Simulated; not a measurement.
Method: DFT PBE, scalar-relativistic, plane waves, PAW. Settings: cutoff 420 eV, Γ-centred meshes spaced at most about 0.3 Å⁻¹, and about 0.25 Å⁻¹ or finer for metals (2π included), Gaussian smearing. No spin polarisation.

These are static total energies at zero pressure.

Two forms of Y4F3 were relaxed alike.

1. Space group I-43d (No. 220), cubic, a = 8.561 Å. Y has 3 F at 2.32 Å; F has 4 Y at 2.32 Å.

2. Space group P-43m (No. 215), cubic, a = 5.437 Å. Around Y lie 3 F at 2.35 Å; around F lie 4 Y at 2.35 Å.

Question: Which would you expect to be lower, and how large is the difference?

Answer: Cell 1 is lower, by 36 meV/atom. Cell 1 has space group I-43d (No. 220), 22.4 Å³/atom and no gap on its mesh; cell 2 has space group P-43m (No. 215), 23.0 Å³/atom and no gap. Both come from invented guesses. The lowest form computed isn't among them: it has space group P-42m (No. 111), 22.3 Å³/atom and lies 89 meV/atom below the best shown.

In P-43m an odd number of electrons in the primitive cell allows no gap without spin; a larger cell or a magnetic state could open one. A magnetic state wasn't ruled out in cells without spin, among them P-43m. Cells relaxed within their symmetry can be saddle points. Some candidate types were left out of the draw beforehand, so a known form may be missing.

The I-43d form is favoured by 36 meV/atom and is also slightly denser, with marginally shorter Y–F contacts. The absence of a gap in both cells fits the composition: fluorine can take up only a small share of yttrium's valence electrons, and the rest stay in states of mainly Y d and s character. Cohesion should therefore combine ionic Y–F attraction with metallic Y–Y bonding. Since the nearest Y–F distances are so similar, the preference probably reflects how each framework arranges the metal atoms and the more distant ions, rather than a different kind of Y–F bond.

Density alone can't account for the energies, because the P-42m form has almost the same volume per atom as I-43d yet lies 89 meV/atom lower. That gap exceeds the one between the two cubic forms, so their order says little about the preferred structure of Y4F3. Nor does it show that the compound would resist disproportionation into yttrium metal and the well-known trifluoride, a natural competing route for so metal-rich a fluoride.
